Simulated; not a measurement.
A trial structure of SrPd5 was built thus: random cell by space group and Wyckoff sites (R-3m, No. 166). Lengths were set from tabulated atomic sizes, so they are only a guess.

```xyz
6
Lattice="2.9169 1.6841 4.1751 -2.9169 1.6841 4.1751 0.0000 -3.3681 4.1751" Properties=species:S:1:pos:R:3 pbc="T T T"
Sr    0.0000    0.0000    0.0000
Pd    0.0000   -1.6841    2.0875
Pd    1.4584    0.8420    2.0875
Pd   -1.4584    0.8420    2.0875
Pd    0.0000    0.0000    8.9312
Pd    0.0000    0.0000    3.5941
```

These are results of an electronic-structure code, DFT PBE, scalar-relativistic, plane waves, PAW, not measurements. Cutoff 420 eV, Gaussian smearing, Γ-centred meshes. Cell and atoms relax first on a coarse mesh, the cell is then made exact in the group found at 0.06 to 0.08 Å, and last on a converged mesh; the steps can't lower the symmetry of their start. No spin polarisation.

A guess keeps its type if space group and coordination stay and the shape of the cell changes little (axis ratios within about 15 %, angles within 6°); the volume may change.

Task: Does this structure survive the relaxation?

Result: It doesn't keep its type. The symmetry stays R-3m (No. 166). The volume per atom grows by 1.7 %, from 20.5 to 20.9 Å³. The shortest distance goes from 2.26 Å (Pd–Pd) to 2.61 Å (Pd–Pd). The ratio c/a of the conventional cell changes by a factor of 1.43. Counting neighbours within 15 % of an atom's shortest distance, the start has Pd 2/3, Sr 6 and the end Pd 7/8, Sr 12. In detail, at the end around Sr lie 6 Pd at 3.06 Å and 6 Pd at 3.30 Å; around Pd on a site of symmetry 2/m lie 4 Pd at 2.61 Å, 4 Pd at 2.92 Å and 2 Sr at 3.06 Å; around Pd on a site of symmetry 3m lie 1 Pd at 2.63 Å, 6 Pd at 2.92 Å and 3 Sr at 3.30 Å.

```
CELL_PARAMETERS angstrom
2.60557 1.50433 5.32214
-2.60557 1.50433 5.32214
0.00000 -3.00865 5.32214
ATOMIC_POSITIONS crystal
Sr 0.00000 0.00000 0.00000
Pd 0.00000 0.00000 0.50000
Pd 0.50000 0.00000 0.00000
Pd 0.00000 0.50000 0.00000
Pd 0.58242 0.58242 0.58242
Pd 0.41758 0.41758 0.41758
```

The last run used a 6×6×6 mesh for its 6-atom cell and Gaussian smearing of 0.10 eV. Symmetry constrained the relaxation, so the result can be a saddle point. Another cell of the same search, in P6/mmm, lies 0.33 eV/atom lower, so this cell isn't the stable form at this level.

In counts of neighbours, a slash parts the counts of unlike sites.

Time and hardware: 5 of the runs behind this (inputs of 6 atoms; 1 unconverged or failed) lasted 62 s to 3.5 min of wall time each (median 1.7 min), on one thread of Intel Xeon at 2.5 GHz (Skylake/Cascade Lake). For example: PBE single point, 94 s; PBE cell relaxation (3 runs), 62 s to 2.7 min each. Launch command: `dft run input.yaml --threads 1 --pin off --max-ram 2560MiB --backend cpu --events-out ev --progress --plain --runs-dir out`. The times give a sense of scale, and aren't a controlled comparison. The hosts were shared, and the program was a development build.
